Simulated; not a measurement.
**Ba started on a F site next to F started in the widest void in cubic perovskite LiBaF3, 41 atoms, charge 0**

Theory: DFT, PBEsol, PAW, plane waves.

Command:

```sh
dft run in.yaml --threads 7 --pin off --max-ram 13300MiB --runs-dir r --events-out ev --progress --plain
```

The input less its lattice and atoms:

```yaml
crystal:
  symmetry: { detect: false }
kpoints:
  mp_grid: { grid: [1, 1, 1], shift: [0.25, 0.25, 0.25] }
hamiltonian:
  xc: pbesol
scf:
  occupations: { method: fermi_dirac, width: 0.01 }
relax:
  f_tol: 0.03
  max_steps: 80
  escape_saddle: false
  adjacent_minimum: "off"
output:
  forces: true
  eigenvalues: true
  populations: true
```

Start:

```xyz
41
Lattice="7.9172 0.0000 0.0000 0.0000 7.9172 0.0000 0.0000 0.0000 7.9172" Properties=species:S:1:pos:R:3 pbc="T T T"
Ba    0.0190    0.0060    0.0220
Ba    7.8904    7.8718    3.9930
Ba    7.9074    3.9705    7.9158
Ba    7.9114    3.9917    3.9738
Ba    3.9512    0.0011    7.9007
Ba    3.9678    0.0054    3.9484
Ba    3.9570    3.9616    0.0081
Ba    3.9495    3.9507    3.9783
Ba    1.9722    1.9647    3.9739
Li    1.9887    1.9827    2.0232
Li    2.0014    1.9475    5.9095
Li    1.9841    5.9744    1.9846
Li    1.9805    5.9484    5.9835
Li    5.9217    1.9784    1.9421
Li    5.9075    1.9835    5.9415
Li    5.9074    5.9355    1.9486
Li    5.9706    5.9194    5.9240
F     1.9926    1.9890    0.0258
F     1.9604    5.9624    7.8971
F     2.0314    5.9457    3.9131
F     5.9227    1.9758    0.0068
F     5.9660    1.9625    3.9497
F     5.9423    5.9241    0.0120
F     5.9350    5.9574    4.0081
F     0.0176    1.9689    1.9799
F     0.0059    1.9835    5.9483
F     7.9156    5.9115    2.0058
F     0.0187    5.9591    5.8775
F     3.9387    1.9610    1.9961
F     3.9228    1.9968    5.8971
F     3.9548    5.9046    1.9874
F     3.9289    5.9975    5.9254
F     1.9931    7.8993    1.9711
F     1.9813    7.9013    5.9343
F     2.0228    3.9224    1.9833
F     1.9494    3.9633    5.9684
F     5.9268    7.9170    1.9883
F     5.9159    0.0099    5.9046
F     5.9533    3.9410    1.9686
F     5.9423    3.9533    5.9286
F     7.9010    1.9584    3.9571
```

Steps:

```csv
step,energy less the first (eV),largest force component (eV/Å)
start,0.000,9.258
1,-5.747,5.385
2,-8.824,2.874
3,-9.933,0.641
4,-10.022,0.642
5,-10.099,0.156
6,-10.127,0.269
7,-10.176,0.180
8,-10.252,0.173
9,-10.340,0.257
10,-10.447,0.397
11,-10.540,0.470
12,-10.653,0.334
13,-10.675,0.484
14,-10.709,0.135
15,-10.729,0.050
16,-10.738,0.051
17,-10.754,0.151
18,-10.797,0.301
19,-10.878,0.419
20,-10.979,0.260
21,-11.042,0.199
22,-11.062,0.176
23,-11.065,0.381
24,-11.075,0.243
25,-11.080,0.062
26,-11.080,0.062
27,-11.082,0.015
```

A structure on the way, about -8.82 eV from the start:

```xyz
41
Lattice="7.9172 0.0000 0.0000 0.0000 7.9172 0.0000 0.0000 0.0000 7.9172" Properties=species:S:1:pos:R:3 pbc="T T T"
Ba    7.9128    0.0443    0.0085
Ba    7.7835    7.6130    3.9723
Ba    7.9063    3.9402    0.0010
Ba    7.8599    4.2284    3.9622
Ba    3.9710    0.0073    7.9077
Ba    4.2227    7.7532    3.9498
Ba    3.9629    3.9629    0.0037
Ba    4.0766    4.0686    3.9459
Ba    2.0790    1.8152    3.9650
Li    1.9657    2.0182    1.7609
Li    1.9600    1.9884    6.1650
Li    2.0072    5.9913    1.9697
Li    2.0037    5.9586    5.9965
Li    5.9165    1.9900    1.9532
Li    5.9107    1.9870    5.9416
Li    5.9221    5.9267    1.8750
Li    5.9500    5.9090    6.0093
F     2.0719    1.9751    0.0049
F     1.9907    5.9778    0.0015
F     2.0336    5.9315    3.9333
F     5.8404    1.9867    0.0004
F     5.6724    1.9747    3.9557
F     5.9372    5.9275    7.9132
F     5.9229    5.8923    4.0031
F     0.0394    2.0103    1.7360
F     0.0301    1.9932    6.1848
F     7.9160    5.9305    1.9331
F     0.0063    5.9470    5.9811
F     3.9055    1.9817    1.9531
F     3.8846    1.9928    5.9300
F     3.9821    5.9317    1.9369
F     3.9607    5.9547    5.9829
F     1.9862    0.0501    1.9816
F     1.9777    0.0396    5.9567
F     2.0188    3.9198    1.9218
F     1.9725    3.9317    6.0121
F     5.9570    7.9025    1.9263
F     5.9426    7.9073    5.9833
F     5.9361    3.9705    1.9369
F     5.9317    3.9645    5.9755
F     7.8174    1.9632    3.9563
```

End:

```xyz
41
Lattice="7.9172 0.0000 0.0000 0.0000 7.9172 0.0000 0.0000 0.0000 7.9172" Properties=species:S:1:pos:R:3 pbc="T T T"
Ba    7.8138    7.6668    7.8183
Ba    7.6889    7.7737    3.8568
Ba    7.8176    4.2222    7.8151
Ba    7.7199    4.0439    3.8635
Ba    3.9987    7.8715    7.8081
Ba    4.3454    7.7796    3.8522
Ba    3.9855    4.0379    7.8266
Ba    3.9964    4.1893    3.8550
Ba    2.1205    1.8156    3.8897
Li    1.6735    2.0147    1.2543
Li    1.6420    1.9972    6.5042
Li    1.9709    5.9887    1.9195
Li    1.9710    6.0039    5.7956
Li    5.9043    2.0190    1.8814
Li    5.9078    2.0053    5.8371
Li    5.8964    5.9100    1.8199
Li    5.8907    5.9026    5.8950
F     2.7975    1.9893    7.8224
F     1.9633    5.9559    7.8138
F     1.9624    5.8941    3.8598
F     5.7724    1.9968    7.8189
F     5.9243    1.9863    3.8585
F     5.8596    5.9297    7.8159
F     5.9719    5.8450    3.8571
F     0.0602    2.0051    2.3323
F     0.4800    1.9914    7.8468
F     7.8789    5.9299    1.9004
F     7.8792    5.9128    5.8145
F     3.9713    1.9656    2.1215
F     3.9915    1.8430    5.6198
F     3.9527    5.9639    1.8635
F     3.9435    5.9680    5.8503
F     1.8729    0.1141    1.7487
F     1.8342    0.1095    6.0122
F     1.9440    3.8824    1.7191
F     1.9653    3.8417    5.9720
F     5.9688    7.8780    1.7857
F     5.9807    7.8570    5.9207
F     5.9096    3.9994    1.8260
F     5.8827    3.9905    5.8914
F     0.0340    2.0020    5.4275
```

The run converged.

Time: 110 s of wall time on 7 threads of a Neoverse-V2 processor, on a host shared with other runs; peak host memory 1 GiB.

Q: How much energy did the relaxation gain, and which atom moved most?

A: 11.08 eV in 27 steps, from a start with small random displacements (neighbours that lie too close to an added atom are first pushed off) (the gain also holds any tilting of the ideal host); atom 26 (F) moved 1.96 Å, the median atom 0.18 Å (drift of the whole cell removed).

The one k point has no symmetry partners, which can distort the end along one axis.
